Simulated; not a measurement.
Kick test of a cell of CaS

The cell was reached from a generator's guess, though it ends in a space group that the part of the Crystallography Open Database at hand lists for this formula.

Theory: DFT PBE, scalar-relativistic, plane waves, PAW. Settings: cutoff 420 eV, Γ-centred mesh 8×8×8 on the computed 2-atom cell, Gaussian smearing of 0.02 eV; no spin polarisation.

The cell below (2 atoms, space group Fm-3m (No. 225)) is relaxed within its symmetry.

```
CELL_PARAMETERS angstrom
0.00000 2.85589 2.85589
2.85589 0.00000 2.85589
2.85589 2.85589 0.00000
ATOMIC_POSITIONS crystal
Ca 0.00000 0.00000 0.00000
S 0.50000 0.50000 0.50000
```

For the test a repeat of it with 4 atoms (edges 4.04, 4.04, 7.00 Å) was strained at random (σ = 1.5 % a component), the atoms were moved at random (σ = 0.10 Å), and all was relaxed again on a coarse 6×6×6 mesh (in the run’s order of axes) with 0.10 eV smearing, with no symmetry imposed.

Task: Is the structure stable against such a distortion?

Result: It returns, within 1 meV/atom of the unmoved cell on that mesh and with the same symmetry when read at 0.1 Å. So it is stable against the distortions that fit this cell and that this random move excites. Modes that don't fit the cell aren't tested.

Wall time of the runs, where recorded: PBE single point (4 atoms), 2.6 s; PBE cell relaxation (2 runs, 2 to 4 atoms), 3.8 to 86 s each. They ran on one thread of Arm Neoverse V2. The times give a sense of scale, and aren't a controlled comparison. The hosts were shared with other jobs. The program was a development build.
